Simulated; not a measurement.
Level of theory: DFT PBE, scalar-relativistic, plane waves, PAW. All cells share a 420 eV cutoff and Γ-centred k meshes spaced about 0.3 Å⁻¹ or finer (0.25 for metals, 2π included). These runs have no spin polarisation.

All energies are static (0 K, no zero-point motion).

Two forms of HfTi2S5 were relaxed alike.

A.

Space group P4/mmm (No. 123). a = 4.348 Å, b = 4.348 Å, c = 6.624 Å, α = 90.00°, β = 90.00°, γ = 90.00°
```tsv
atom	site	symmetry	x	y	z
Hf	1d	4/mmm	0.5000	0.5000	0.5000
Ti	1a	4/mmm	0.0000	0.0000	0.0000
Ti	1c	4/mmm	0.5000	0.5000	0.0000
S	4i	2mm.	0.0000	0.5000	0.7889
S	1b	4/mmm	0.0000	0.0000	0.5000
```

B.

Space group P3m1 (No. 156). a = 3.525 Å, b = 3.525 Å, c = 16.021 Å, α = 90.00°, β = 90.00°, γ = 120.00°
| atom | site | symmetry | x | y | z |
| --- | --- | --- | --- | --- | --- |
| Hf | 1a | 3m. | 0.0000 | 0.0000 | 0.9087 |
| Ti | 1b | 3m. | 0.3333 | 0.6667 | 0.4980 |
| Ti | 1c | 3m. | 0.6667 | 0.3333 | 0.0954 |
| S | 1c | 3m. | 0.6667 | 0.3333 | 0.4124 |
| S | 1a | 3m. | 0.0000 | 0.0000 | 0.5840 |
| S | 1a | 3m. | 0.0000 | 0.0000 | 0.1789 |
| S | 1c | 3m. | 0.6667 | 0.3333 | 0.8161 |
| S | 1b | 3m. | 0.3333 | 0.6667 | 0.0065 |

Task: Which is lower in energy, and by how much?

Result: B is lower, by 0.53 eV/atom. A has space group P4/mmm (No. 123), 15.7 Å³/atom and no gap on its mesh; B has space group P3m1 (No. 156), 21.6 Å³/atom and no gap. Counting S atoms around Hf and Ti (those within 1.25 times the shortest such distance or 1.15 times the sum of covalent radii), A has Hf 12, Ti 8 and B has Hf 6, Ti 6. Both come from trial cells of a structure search, whose lowest cell (P-3m1, 22.2 Å³/atom) lies 64 meV/atom below the lower of the two.

Weakly bound directions are ill-defined at this level, which has no dispersion term (P3m1), and this can change margins and order among such cells. These runs have no spin–orbit coupling, which can matter for Hf. Trial moments fell under 0.15 μB along the way in P3m1; another start might hold them. With atoms moved at random, B came back. A had no clear such test and can be a saddle point. Some candidate types were left out of the draw beforehand, so a known form may be missing.

Timing: 4 of the runs behind this (PBE cell relaxation; inputs of 8 atoms) needed 43 s to 3 min of wall time each, on one thread of Intel Xeon Platinum 8488C (Sapphire Rapids). Launch command: `dft run input.yaml --threads 1 --pin off --max-ram 2560MiB --backend cpu --events-out ev --progress --plain --runs-dir out`. The hosts were shared with other jobs. The program was a development build.
